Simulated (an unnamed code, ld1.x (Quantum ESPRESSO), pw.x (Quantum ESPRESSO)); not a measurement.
tungsten: does the TM potential hold in the solid?

| Property | Result |
| --- | --- |
| Element | tungsten (W) |
| Generator | ld1.x (Quantum ESPRESSO) 7.5 |
| Type | norm-conserving Troullier–Martins (Kleinman–Bylander form) |
| Functional | PBE |
| Relativity | scalar-relativistic |
| Frozen core | [Xe] 4f14 |
| Valence charge | 6 |
| Reference configuration | 5d4 6s2 6p0 |
| Partial waves | 6s (bound): rc 2.45 bohr; 6p (bound, empty): rc 2.55 bohr; 5d (bound): rc 2.70 bohr |
| Local potential | all-electron potential smoothed inside 2.05 bohr (lloc = -1) |
| Core correction | Bessel-smoothed model core inside 1.60 bohr |

Atomic tests: cutoffs needed: 25 Ry and 30 Ry (the cutoffs (Ry, on a coarse ladder) from which the occupation-weighted sum of valence levels, in a spherical-Bessel basis at the reference potential, stays within 10 and 1 mRy of its value at 400 Ry); ghost test: ghost state, extra bound levels that the all-electron valence spectrum of the same l lacks: s at -36.8 eV; a true bound ghost makes a file unfit for plane-wave use (spherical-Bessel basis up to 400 Ry, 20 bohr box); configuration tests: 1 of 7 tests not solved or not reliable.

Crystal test: fcc W in pw.x 7.5, no spin, 14³ k-points, Fermi–Dirac smearing 0.01 Ry, cutoffs 50/200 Ry. The reference is all-electron LAPW (unnamed code) with the same functional, mesh and smearing; V0 and B0 come from Birch–Murnaghan fits to the pressures at five volumes. Errors are pseudo minus all-electron; Δ is the rms difference of the E(V) curves that follow from these fits, minima aligned, over ±6 % about the mean V0. Mesh and smearing are coarse, so the numbers serve the comparison and aren't converged zero-temperature values; the lattice is a test structure that the element need not adopt.

All-electron: a0 = 4.039 Å (V0 = 16.47 Å³/atom), B0 = 280.9 GPa.

Task: How far does the potential miss the all-electron equation of state?

Result: mean pressure error (GPa): +59.54. The pressure does not cross zero within the volumes sampled, so no fit is given. This is a poor potential for the solid. Note: ghost state, extra bound levels that the all-electron valence spectrum of the same l lacks: s at -36.8 eV. A true bound ghost makes a file unfit for plane-wave use. Atomic configuration tests: 1 of 7 tests not solved or not reliable. The logarithmic derivative shows an extra or strongly shifted pseudo pole above the reference energy (p near 0.10 Ry).

| V (Å³/atom) | P all-electron (GPa) | P pseudo (GPa) |
| --- | --- | --- |
| 15.654 | 15.90 | 75.48 |
| 16.066 | 7.42 | 67.30 |
| 16.478 | -0.06 | 59.76 |
| 16.890 | -6.66 | 52.83 |
| 17.302 | -12.47 | 46.47 |

Task: At the middle volume, how do free energy and pressure move when the wave cutoff is lowered (ecutrho kept at four times it)?

Result:

```
cutoff (Ry)  shift of F (meV/atom)  shift of P (GPa)
         22                  +71.8             -4.04
         30                  +23.0             -0.44
         40                   +3.6             -0.14
```

Input at the middle volume:

```
&control
  calculation='scf', prefix='x', pseudo_dir='./', outdir='./tmp', tstress=.true., disk_io='low'
/
&system
  ibrav=0, nat=1, ntyp=1, ecutwfc=50, ecutrho=200, nbnd=10,
  occupations='smearing', smearing='fd', degauss=0.01
/
&electrons
  conv_thr=1e-09, mixing_beta=0.4, electron_maxstep=70
/
ATOMIC_SPECIES
W 1.0 W.UPF
CELL_PARAMETERS angstrom
  0.00000000 2.01972156 2.01972156
  2.01972156 0.00000000 2.01972156
  2.01972156 2.01972156 0.00000000
ATOMIC_POSITIONS crystal
W 0.0000 0.0000 0.0000
K_POINTS automatic
14 14 14 0 0 0
```

```bash
pw.x < W.scf.in > W.scf.out
```

Lines of the output:

```
Message from routine setup:
     using ibrav=0 with symmetry is DISCOURAGED, use correct ibrav instead
     lattice parameter (alat)  =       5.3977  a.u.
     unit-cell volume          =     111.1991 (a.u.)^3
     number of electrons       =         6.00
     number of Kohn-Sham states=           10
     kinetic-energy cutoff     =      50.0000  Ry
     charge density cutoff     =     200.0000  Ry
     scf convergence threshold =      1.0E-09
     Exchange-correlation= PBE
     number of k points=   104  Fermi-Dirac smearing, width (Ry)=  0.0100
     iteration #  1     ecut=    50.00 Ry     beta= 0.40
     total energy              =     -43.87961390 Ry
     estimated scf accuracy    <       2.58787965 Ry
     iteration #  2     ecut=    50.00 Ry     beta= 0.40
     total energy              =     -43.34099645 Ry
     estimated scf accuracy    <       0.72521534 Ry
     iteration #  3     ecut=    50.00 Ry     beta= 0.40
     total energy              =     -43.21627778 Ry
     estimated scf accuracy    <       0.30937307 Ry
     iteration #  4     ecut=    50.00 Ry     beta= 0.40
     total energy              =     -43.47855030 Ry
     estimated scf accuracy    <       0.67544860 Ry
     iteration #  5     ecut=    50.00 Ry     beta= 0.40
     total energy              =     -43.44045822 Ry
     estimated scf accuracy    <       0.11269831 Ry
     iteration #  6     ecut=    50.00 Ry     beta= 0.40
     total energy              =     -43.43688240 Ry
     estimated scf accuracy    <       0.02261826 Ry
     iteration #  7     ecut=    50.00 Ry     beta= 0.40
     total energy              =     -43.43767676 Ry
     estimated scf accuracy    <       0.00628427 Ry
     iteration #  8     ecut=    50.00 Ry     beta= 0.40
     total energy              =     -43.43370949 Ry
     estimated scf accuracy    <       0.00564436 Ry
     [... 6 iterations left out ...]
     iteration # 15     ecut=    50.00 Ry     beta= 0.40
     total energy              =     -43.43559892 Ry
     estimated scf accuracy    <       0.00000511 Ry
     iteration # 16     ecut=    50.00 Ry     beta= 0.40
     total energy              =     -43.43559967 Ry
     estimated scf accuracy    <       0.00000144 Ry
     iteration # 17     ecut=    50.00 Ry     beta= 0.40
     total energy              =     -43.43559913 Ry
     estimated scf accuracy    <       0.00000421 Ry
     iteration # 18     ecut=    50.00 Ry     beta= 0.40
     total energy              =     -43.43559815 Ry
     estimated scf accuracy    <       0.00000180 Ry
     iteration # 19     ecut=    50.00 Ry     beta= 0.40
     total energy              =     -43.43559878 Ry
     estimated scf accuracy    <       0.00000055 Ry
     iteration # 20     ecut=    50.00 Ry     beta= 0.40
     total energy              =     -43.43559874 Ry
     estimated scf accuracy    <       0.00000011 Ry
     iteration # 21     ecut=    50.00 Ry     beta= 0.40
     total energy              =     -43.43559878 Ry
     estimated scf accuracy    <       0.00000005 Ry
     iteration # 22     ecut=    50.00 Ry     beta= 0.40
     the Fermi energy is    13.5468 ev
!    total energy              =     -43.43559879 Ry
     estimated scf accuracy    <          2.8E-10 Ry
     smearing contrib. (-TS)   =      -0.00469320 Ry
     The total energy is F=E-TS. E is the sum of the following terms:
     one-electron contribution =       9.62823847 Ry
     hartree contribution      =       2.21871065 Ry
     xc contribution           =     -33.65522983 Ry
     ewald contribution        =     -21.62262488 Ry
     convergence has been achieved in  22 iterations
          total   stress  (Ry/bohr**3)                   (kbar)     P=      597.58
```

The run at the middle volume (104 k-points, 22 iterations) took about 16 s on one core of a shared host (Neoverse-V1, 32 threads, 247 GiB, load 25).
